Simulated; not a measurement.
Kick test of a cell of BeB₂

The structure comes from a generated guess, relaxed at this level; another structure or a mixture of phases may lie lower.

These are results of DFT PBE, scalar-relativistic, plane waves, PAW, not measurements. Cutoff 420 eV; k points 20×20×12 on the computed 3-atom cell (Γ-centred); Gaussian smearing, width 0.10 eV; no spin polarisation.

The cell below (3 atoms, space group P-4m2 (No. 115)) is relaxed within its symmetry.

```
CELL_PARAMETERS angstrom
2.22074 0.00000 0.00000
0.00000 2.22074 0.00000
0.00000 0.00000 4.31773
ATOMIC_POSITIONS crystal
Be 0.00000 0.00000 0.50000
B 0.50000 0.00000 0.87681
B 0.00000 0.50000 0.12319
```

For the test a repeat of it with 6 atoms (edges 2.22, 4.32, 4.44 Å) was strained at random (σ = 1.5 % a component), the atoms were moved at random (σ = 0.15 Å), and all was relaxed again on a coarse 10×6×6 mesh (in the run’s order of axes) with 0.20 eV smearing, with no symmetry imposed.

Question: Does it come back?

Answer: It doesn't return. The energy falls by 534 meV/atom on that mesh, the volume changes by 7.1 %, and the end has space group C2/m (No. 12) at a loose tolerance. Relaxed again on a 14×14×10 mesh with 0.10 eV smearing, the new structure lies 527 meV/atom below the first (mesh in the axes of the run's cell; the cell below is made exact in the group named). Space group C2/m (No. 12), monoclinic, a = 8.301 Å, b = 2.843 Å, c = 3.979 Å, β = 103.8°. Be is surrounded by 6 B at 1.94–2.13 Å and 3 Be at 2.33–2.41 Å; B on its first site is surrounded by 4 B at 1.69–1.79 Å and 3 Be at 1.94–2.08 Å; around B on its second site lie 5 B at 1.69–1.88 Å, 1 Be at 1.96 Å and 2 Be at 2.13 Å.

```xyz
6
Lattice="4.1504 -1.4214 0.0000 4.1504 1.4214 0.0000 -0.9478 0.0000 3.8647" Properties=species:S:1:pos:R:3 pbc="T T T"
Be    7.1662    0.0000    0.2576
Be    0.1868    0.0000    3.6071
B     0.3412    0.0000    1.6694
B     2.0244    0.0000    1.4888
B     7.0118    0.0000    2.1953
B     5.3286    0.0000    2.3759
```

Wall times, where recorded: PBE single point (6 atoms), 5 s; PBE cell relaxation (3 runs, 3 to 6 atoms), 33 s to 4.4 min each. They ran on one thread of Intel Xeon Platinum 8488C (Sapphire Rapids). Launch command: `dft run input.yaml --threads 1 --pin off --max-ram 2048MiB --backend cpu --events-out ev --progress --plain --runs-dir out`. The times give a sense of scale, and aren't a controlled comparison. The hosts were shared, and the program was a development build.
